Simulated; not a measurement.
A free-standing chair-type functionalised monolayer of CGeFF at its r2SCAN geometry, run at 3 levels of theory. (Calculated; non-magnetic; the phase may be known or hypothetical.)

The LDA input:
```yaml
crystal:
  lattice:
    - [3.2973836351, 0.0, 0.0]
    - [-1.6486918175, 2.855617994, 0.0]
    - [0.0, 0.0, 30.662266664]
  atoms:
    - { symbol: C, position: [0.3333333333, 0.6666666667, 0.3349348256] }
    - { symbol: Ge, position: [0.6666666667, 0.3333333333, 0.3159322052] }
    - { symbol: F, position: [0.3333333333, 0.6666666667, 0.3809437358] }
    - { symbol: F, position: [0.6666666667, 0.3333333333, 0.2599593569] }
  periodic: [true, true, false]
kpoints:
  mp_grid: { grid: [12, 12, 1] }
  band_path:
    path: [[0.0, 0.0, 0.0], [0.5, 0.0, 0.0], [0.3333333333, 0.3333333333, 0.0]]
    npoints: 1
hamiltonian:
  xc: lda
scf:
  occupations: { method: fixed }
  n_extra_bands: 5
output:
  forces: true
  stress: true
  eigenvalues: true
```

Main results, then, where recorded, the levels near the gap in eV from the Fermi energy (columns number the bands from 0), one row a point of the path (Γ, M, K):
```
Crystal: 4 atoms, lattice volume = 288.718 Å³
Symmetry: 6 space group operations
Space group: P3m1 (ITA 156)
```
```
Basis set: ecut = 420 eV, 5731 PW (Γ)
k-points: 19 of 144 (time reversal used)
SCF converged after 8 iterations
Free energy (F): -6044.063456 eV
Fermi energy:    -7.741698 eV
--- Forces (eV/Å), atoms counted from 1 ---
  atom   1  C       0.00000      0.00000      0.52209
  atom   2  Ge      0.00000      0.00000    -0.03595
  atom   3  F       0.00000      0.00000    -0.63832
  atom   4  F       0.00000      0.00000      0.15458
--- 2D stress c σ (N/m, compression-positive) ---
       -1.242635       0.000000       0.000000
        0.000000      -1.242635       0.000000
        0.000000       0.000000       0.000000
  P = ½ c Tr σ = -1.2426 N/m
```
```tsv
band_12	band_13	band_14	band_15	band_16	band_17	band_18
-3.233	-3.233	0.000	0.000	1.676	3.875	6.664
-3.882	-3.505	-3.323	-1.220	3.307	5.547	6.252
-4.210	-3.471	-3.263	-2.481	6.328	6.377	7.193
```

With LDA the gap is 1.68 eV and direct, at Γ.

PBE+SOC. Against the first input these blocks differ (the band path and keys that only write files left aside):
```yaml
hamiltonian:
  xc: pbe
scf:
  occupations: { method: fixed }
  n_extra_bands: 10
magnetization:
  noncollinear: true
  spin_orbit: true
```

```
Basis set: ecut = 420 eV, 5731 PW (Γ)
k-points: 19 of 144 (time reversal used)
SCF converged after 10 iterations
Free energy (F): -6160.805965 eV
Fermi energy:    -7.425695 eV
--- Forces (eV/Å), atoms counted from 1 ---
  atom   1  C       0.00000      0.00000      0.06930
  atom   2  Ge      0.00000      0.00000      0.35565
  atom   3  F       0.00000      0.00000      0.29514
  atom   4  F       0.00000      0.00000    -0.72019
--- 2D stress c σ (N/m, compression-positive) ---
        1.795961       0.000000       0.000000
        0.000000       1.795961       0.000000
        0.000000       0.000000       0.000000
  P = ½ c Tr σ = 1.7960 N/m
```
```tsv
band_24	band_25	band_26	band_27	band_28	band_29	band_30	band_31	band_32	band_33	band_34	band_35	band_36	band_37
-3.279	-3.279	-3.230	-3.230	-0.054	-0.054	0.000	0.000	1.835	1.835	3.890	3.890	6.365	6.365
-3.885	-3.885	-3.518	-3.518	-3.332	-3.332	-1.249	-1.249	3.420	3.420	5.641	5.641	6.402	6.402
-4.209	-4.182	-3.509	-3.473	-3.274	-3.253	-2.519	-2.489	6.400	6.408	6.498	6.505	7.365	7.374
```

PBE+SOC gives a direct gap of 1.83 eV at Γ. The mean in-plane stress at these positions is +1.80 N/m, compression counted positive.

Problem. In the first input these blocks are replaced (the band path and keys that only write files left aside):
```yaml
kpoints:
  mp_grid: { grid: [6, 6, 1] }
hamiltonian:
  xc: r2scan0
```
What comes out?

Solution.
```
Basis set: ecut = 500 eV, 7215 PW (Γ)
k-points: 7 of 36 (time reversal used)
hybrid outer 1: dexx = +9.247e-3 eV, tail = 2.97e-5 eV
hybrid outer 2: dexx = +5.430e-7 eV, tail = 1.49e-8 eV, Δε = 2.61e-3 eV, ΔF = 1.51e-2 eV/Å
hybrid outer 3: dexx = +2.334e-10 eV, tail = 3.29e-10 eV, Δε = 8.20e-5 eV, ΔF = 1.18e-4 eV/Å
hybrid SCF converged: 3 outer / 14 inner (+5 warm-up)
Free energy (F): -6170.209310 eV
Fermi energy:    -8.952942 eV
--- Forces (eV/Å), atoms counted from 1 ---
  atom   1  C       0.00000      0.00000      0.25333
  atom   2  Ge      0.00000      0.00000    -0.25785
  atom   3  F       0.00000      0.00000    -0.53407
  atom   4  F       0.00000      0.00000      0.53857
--- 2D stress c σ (N/m, compression-positive) ---
       -1.035225       0.000000       0.000000
        0.000000      -1.035225       0.000000
        0.000000       0.000000       0.000000
  P = ½ c Tr σ = -1.0352 N/m
```
```tsv
band_12	band_13	band_14	band_15	band_16	band_17	band_18
-4.377	-4.377	0.000	0.000	3.978	6.363	8.350
-4.892	-4.640	-4.176	-1.528	5.522	8.383	9.013
-5.306	-4.563	-4.025	-3.189	9.245	9.399	9.873
```
The r2SCAN0 gap is direct at Γ: 3.98 eV. The mean in-plane stress at these positions is -1.0 N/m, compression counted positive. (The program warns that its thresholds are loose for a hybrid's stress.)

Small level splittings and stresses of the hybrids carry the error of their coarser meshes.

Totals of different functionals, or with and without spin-orbit coupling, can't be compared.

Only the levels marked +SOC include spin-orbit coupling.

For some runs the program warns that the potential is rough where the density is thin, which bears on empty states near the vacuum.

Timing: 6 timed runs behind this (inputs of 4 atoms) took 2.7 to 87 s of wall time each (median 14 s), on 4 threads of Intel Xeon 6975P-C (Granite Rapids). Of these: LDA single point, 2.7 s; PBE band structure, 3.3 s; PBE relaxation, 17 s; r2SCAN relaxation, 19 s; r2SCAN0 single point, 87 s. Launch command: `dft run input.yaml --threads 4 --pin off --max-ram 5529MiB --backend cpu --events-out ev --progress --plain --runs-dir out`. The times give a sense of scale, and aren't a controlled comparison. The hosts were shared, so the times are rough. The program was a development build.
